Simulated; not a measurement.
input.yaml

```yaml
crystal:
  lattice:
    - [1.6761948657, -5.039075298, 0.0]
    - [1.6761948657, 5.039075298, 0.0]
    - [0.0, 0.0, 4.0387457901]
  atoms:
    - { symbol: P, position: [0.1075544155, 0.8924455845, 0.932321034] }
    - { symbol: P, position: [0.6075544155, 0.3924455845, 0.567678966] }
    - { symbol: P, position: [0.8924455845, 0.1075544155, 0.067678966] }
    - { symbol: P, position: [0.3924455845, 0.6075544155, 0.432321034] }
hamiltonian:
  xc: lda
  pseudopotentials:
    kind: paw
    paw:
      P: "pseudopotentials/P.paw"
basis:
  ecutwfc: 420
  fft_grid_basis: typed
kpoints:
  mp_grid: { grid: [10, 10, 8], shift: [0, 0, 0] }
magnetization:
  spin_polarized: false
scf:
  occupations: { method: methfessel_paxton, width: 0.2 }
  lower_state_search: "off"
output:
  stress: true
```

Terminal output

```
Warning: the record states the generating functional pbe (its physics header spells it `PBE`), which answers neither for hamiltonian.xc's functional nor for the lda family's — results may be inconsistent (PPs are generated against a specific XC)
Engine: dft, aarch64-unknown-linux-gnu
Pseudopotentials: kind: paw
Pseudopotential: P, paw, valence charge 5, recommended cutoff 420 eV (normal) 
Functional definition: SPW92
  exchange = slater_x
  correlation = pw_c
Crystal: 4 atoms, lattice volume = 68.226 Å³
Basis set: ecut = 420 eV, 1337 PW (Γ)
Bands: 14, of which v1, the nominal top of the filled ones, is band 10 counted from 1 (9 counted from 0)
Symmetry: 8 space group operations
Space group: Cmce (ITA 64), of the structure as read, at distance tolerance 4.1e-5 Å
k-points: 155 of 800
Non-local potential: P, projectors of the file, l = 0: 2, l = 1: 2, l = 2: 2
PAW form: soft (Blöchl's): semilocal exchange-correlation on the pseudo side does not see the compensation charge
PAW frozen core: P, regenerated for the run's functional, and the local potential with it (the file was generated under x = pbe(κ = 0.804, μ = 0.2195149727645171), c = pbe(β = 0.06672455060314922))
PAW one-centre angular grid: P, 110 points (default); XC on 64 Gauss nodes
Initial density: superposition of atomic densities (neutral atoms: chi_scale 0, normalization atom), corrected by the library's trained network
Initial wavefunctions: pseudopotential atomic-orbital guess
Functional: x = slater, c = lda
SCF iter   1: F=—  HF=-2903.832313 eV  |F-HF|=—  |Δ(HF+E_count)|=         —  Δρ=5.42e-3  dr2=1.30e-2  ethr=1.77e-3  ⟨swp⟩=7.4  Hψ=15529  notcnv=0
SCF iter   2: F=—  HF=-2903.830678 eV  |F-HF|=—  |Δ(HF+E_count)|=   1.63e-3  S|Δr|=    0.00e0  Δρ=3.06e-3  dr2=4.51e-3  ethr=6.50e-5  ⟨swp⟩=1.9  Hψ=4126  notcnv=0
SCF iter   3: F=—  HF=-2903.829842 eV  |F-HF|=—  |Δ(HF+E_count)|=   8.37e-4  S|Δr|=    0.00e0  Δρ=2.74e-4  dr2=4.93e-5  ethr=2.25e-5  ⟨swp⟩=2.2  Hψ=3329  notcnv=0
SCF iter   4: F=—  HF=-2903.829836 eV  |F-HF|=—  |Δ(HF+E_count)|=   5.48e-6  S|Δr|=    0.00e0  Δρ=1.03e-4  dr2=5.72e-6  ethr=2.46e-7  ⟨swp⟩=2.9  Hψ=4052  notcnv=0
SCF iter   5: F=—  HF=-2903.829836 eV  |F-HF|=—  |Δ(HF+E_count)|=   2.23e-7  S|Δr|=    0.00e0  Δρ=2.13e-5  dr2=3.18e-7  ethr=2.86e-8  ⟨swp⟩=1.4  Hψ=2476  notcnv=0
SCF iter   6: F=-2903.829836 eV  HF=-2903.829836 eV  |F-HF|=2.54e-8  |Δ(HF+E_count)|=   2.14e-8  S|Δr|=    0.00e0  Δρ=4.53e-6  dr2=3.50e-8  ethr=5.00e-10  ⟨swp⟩=5.5  Hψ=8525  notcnv=0
SCF 1 converged in 6 iterations: F = -2903.829836 eV  dr2 = 3.50e-8
SCF converged after 6 iterations
Stability not checked: this state was not tested for a lower state beside it, because cold or Methfessel-Paxton smearing, or corrected tetrahedra, fill the levels in a way that the test cannot read (fill_not_monotonic; see scf.lower_state_search)
Free energy (F): -2903.829836 eV
Harris-Foulkes:  -2903.829836 eV  (|F-HF|=2.54e-8)
Internal energy: -2903.830251 eV  (E = F + TS)
E sigma→0 (E₀):  -2903.829940 eV
Entropy (-TS):   0.000414 eV (0.104 meV/atom)
Fermi energy:    8.793105 eV
--- Per-component energies (eV) ---
  E_band       = 39.349598
  E_kinetic    = 283.784533
  E_local      = -211.824434  (includes V_loc(G=0)·N_el)
  E_nonlocal   = 141.022597
  E_hartree    = 52.080223
  E_xc         = -245.516180
  E_vxc        = -244.602546  (∫ρ·V_xc dr)
  E_paw        = -2160.138321  (= ΣΔE_a)
  E_vpaw       = -33.189649  (= ΣTr[D̂ρ^β])
  E_aug_tail   = 0.000012  (compensation charges beyond the density's cutoff)
  E_ewald      = -763.708087
  E_core_change = 0.469406  (= ΣΔE_core)
  E_smearing   = 0.000414  (= −TS)
  E_closure    = 0.000000  (closes the sum)
  Σ components = -2903.829836   (vs F -2903.829836, Δ=0.00e0)
--- Stress (GPa, compression-positive) ---
       -1.340681       0.000000       0.000000
        0.000000       0.862232       0.000000
        0.000000       0.000000      -0.020385
  P = ⅓ Tr σ = -0.1663 GPa (-1.663 kbar)
```

Command:

```sh
dft run input.yaml --threads 2 --pin off --max-ram 5120MiB --backend cpu --events-out ev --progress --plain --runs-dir out
```

On 2 threads of Arm Neoverse V1 (shared host) this took about 4.6 s of wall time and 8.8 s of CPU time, with 0.39 GiB at the peak.
